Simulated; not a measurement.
A series in temperature on MgO

Harmonic vibrational free energy, entropy and heat capacity at constant volume, per atom, from the force constants of a q mesh, imaginary modes left out; plane waves with PAW datasets, Gamma-centred k mesh. The results are calculated, by an electronic-structure code.

Structure of every row (space group P6_3/mmc, No. 194):
```
CELL_PARAMETERS angstrom
3.52060 0.00000 0.00000
-1.76030 3.04900 0.00000
0.00000 0.00000 4.23840
ATOMIC_POSITIONS crystal
Mg 0.66667 0.33333 0.75000
Mg 0.33333 0.66667 0.25000
O 0.66667 0.33333 0.25000
O 0.33333 0.66667 0.75000
```

Settings of every row: functional PBE; dispersion none; spin none; wave cutoff 420 eV; k mesh 10x10x6; occupations fixed; smearing width 0 eV; pressure 0 GPa; phonon method linear response; q mesh 2x2x2.

Limits: coarse q mesh; phonon interpolation lacks quadrupole term; the cell comes from a prototype or a list of computed structures and needn't be the stable phase.

| row | temperature (K) | phonon heat capacity (kB/atom) | phonon entropy (kB/atom) | phonon free energy (meV/atom) |
| --- | --- | --- | --- | --- |
| 1 | 200 | 1.662 | 0.985 | 66 |
| 2 | 300 | 2.249 | 1.784 | 54 |
| 3 | 400 | 2.536 | 2.475 | 35.5 |
| 4 | 500 | ? | ? | ? |
| 5 | 600 | 2.778 | 3.558 | -16.9 |
| 6 | 700 | 2.835 | 3.991 | -49.5 |
| 7 | 800 | 2.872 | 4.372 | -85.6 |
| 8 | 900 | 2.898 | 4.712 | -124.7 |
| 9 | 1000 | 2.917 | 5.018 | -166.7 |

Question: what phonon heat capacity and phonon entropy should row 4 give?

Worked fit of phonon heat capacity. At high temperature a harmonic heat capacity falls short of its limit by a term in 1/T², so take t = (100 K / T)². The shown rows have t = 0.25, 0.11111, 0.0625, 0.02778, 0.02041, 0.01562, 0.01235, 0.01. Least squares give phonon heat capacity = 2.9916 − 7.8467 × t + 10.121 × t² kB/atom; a straight line predicts inner rows, each left out in turn, worse (root mean square 0.059 against 0.0064 kB/atom). The rows lie off it by 0.000, 0.004, -0.005, -0.003, -0.001, 0.000, 0.002, 0.003 (root mean square 0.0028 kB/atom), a smooth pattern that one more power would take up: the form is only approximate. The constant, 2.9916 kB/atom, is to be held against the harmonic limit of 3 k_B an atom. The withheld row has t = 0.04, so the fit gives 2.9916 − 7.8467 × (0.04) + 10.121 × (0.04)² = 2.694 kB/atom.

The calculation gave 2.689 kB/atom. The fit lies 0.005 kB/atom (0.4 % of the column's range) above it; its largest miss of a shown row is 0.005 kB/atom.

Worked fit of phonon entropy. Entropy rises as the heat capacity times the change of ln T, so take t = ln(T / 300 K). The shown rows have t = -0.4055, 0, 0.2877, 0.6931, 0.8473, 0.9808, 1.0986, 1.204. Least squares give phonon entropy = 1.8132 + 2.23473 × t + 0.36982 × t² kB/atom; a straight line predicts inner rows, each left out in turn, worse (root mean square 0.087 against 0.024 kB/atom). The rows lie off it by 0.017, -0.029, -0.012, 0.018, 0.019, 0.011, -0.003, -0.022 (root mean square 0.018 kB/atom), a smooth pattern that one more power would take up: the form is only approximate. The slope at t = 0, 2.23 kB/atom, estimates the heat capacity at 300 K. The withheld row has t = 0.5108, so the fit gives 1.8132 + 2.23473 × (0.5108) + 0.36982 × (0.5108)² = 3.051 kB/atom.

The calculation gave 3.059 kB/atom. The fit lies 0.008 kB/atom (0.2 % of the column's range) below it; its largest miss of a shown row is 0.029 kB/atom.

The other values of row 4: phonon free energy 11.6 meV/atom.

Timing: the PBE phonon run behind this took 5.5 min of wall time on one thread of Intel Xeon Platinum 8488C (Sapphire Rapids), with a peak memory of 0.95 GiB. Launch command: `dft run input.yaml --threads 1 --pin off --max-ram 2048MiB --backend cpu --events-out ev --progress --plain --runs-dir out`. The host was shared, and the program was a development build.
